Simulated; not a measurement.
These are results of an electronic-structure code, DFT PBE, scalar-relativistic, plane waves, PAW, not measurements. The screen uses 420 eV, coarse Γ-centred meshes (up to 0.6 Å⁻¹ on the start cell), Gaussian smearing of 0.15 eV, tolerances of 0.08 eV/Å and 0.8 GPa and 16 steps at most, with the symmetry of each start kept. Magnetic atoms start with parallel moments. Energies are free energies per atom, good to about 0.1 eV/atom between metallic cells, end volumes are rough, and groups of ends are read at 0.1 Å.

Two trial cells of Ru2S3, not yet relaxed:

A.

```cif
data_structure
_symmetry_space_group_name_H-M 'P4mm'
_symmetry_Int_Tables_number 99
_cell_length_a 4.0767
_cell_length_b 4.0767
_cell_length_c 6.6261
_cell_angle_alpha 90.000
_cell_angle_beta 90.000
_cell_angle_gamma 90.000
_cell_volume 110.12
loop_
_atom_site_label
_atom_site_type_symbol
_atom_site_symmetry_multiplicity
_atom_site_Wyckoff_symbol
_atom_site_fract_x
_atom_site_fract_y
_atom_site_fract_z
_atom_site_occupancy
Ru1 Ru 2 c 0.50000 0.00000 0.00466 1
S1 S 1 a 0.00000 0.00000 0.87762 1
S2 S 1 b 0.50000 0.50000 0.93569 1
S3 S 1 b 0.50000 0.50000 0.36559 1
```

B.

```cif
data_structure
_symmetry_space_group_name_H-M 'I4/mmm'
_symmetry_Int_Tables_number 139
_cell_length_a 4.4261
_cell_length_b 4.4261
_cell_length_c 9.8931
_cell_angle_alpha 90.000
_cell_angle_beta 90.000
_cell_angle_gamma 90.000
_cell_volume 193.81
loop_
_atom_site_label
_atom_site_type_symbol
_atom_site_symmetry_multiplicity
_atom_site_Wyckoff_symbol
_atom_site_fract_x
_atom_site_fract_y
_atom_site_fract_z
_atom_site_occupancy
Ru1 Ru 4 e 0.00000 0.00000 0.27144 1
S1 S 2 b 0.50000 0.50000 0.00000 1
S2 S 4 d 0.00000 0.50000 0.25000 1
```

Problem. Does the order of the two change on relaxation?

Solution. As given, B is lower by 0.39 eV/atom. Relaxed, A is lower by 0.17 eV/atom, so the order turns round. A goes from P4mm at 22.0 Å³/atom to P4mm at 22.7 Å³/atom and gains 1.11 eV/atom. B goes from I4/mmm at 19.4 Å³/atom to I4/mmm at 23.6 Å³/atom and gains 0.55 eV/atom. The closest pair in A goes from Ru–S at 2.09 Å to Ru–S at 2.29 Å. The closest pair in B goes from Ru–S at 2.22 Å to Ru–S at 2.11 Å. At the end: counting S atoms around Ru (those within 1.25 times the shortest such distance or 1.15 times the sum of covalent radii; a plus sign parts nearer from farther groups), A has Ru 2+4 and B has Ru 1+4.

Weakly bound directions are ill-defined at this level, which has no dispersion term (P4mm), and this can change margins and order among such cells. The starting moments died out in these cells; another start or a finer mesh might hold them.

Of two of the runs behind this (PBE cell relaxation; inputs of 5 atoms), the shorter needed 65 s of wall time and the longer 96 s, on one thread of Arm Neoverse V1. Launch command: `dft run input.yaml --threads 1 --pin off --max-ram 2560MiB --backend cpu --events-out ev --progress --plain --runs-dir out`. The hosts were shared, so the times are rough. The program was a development build.
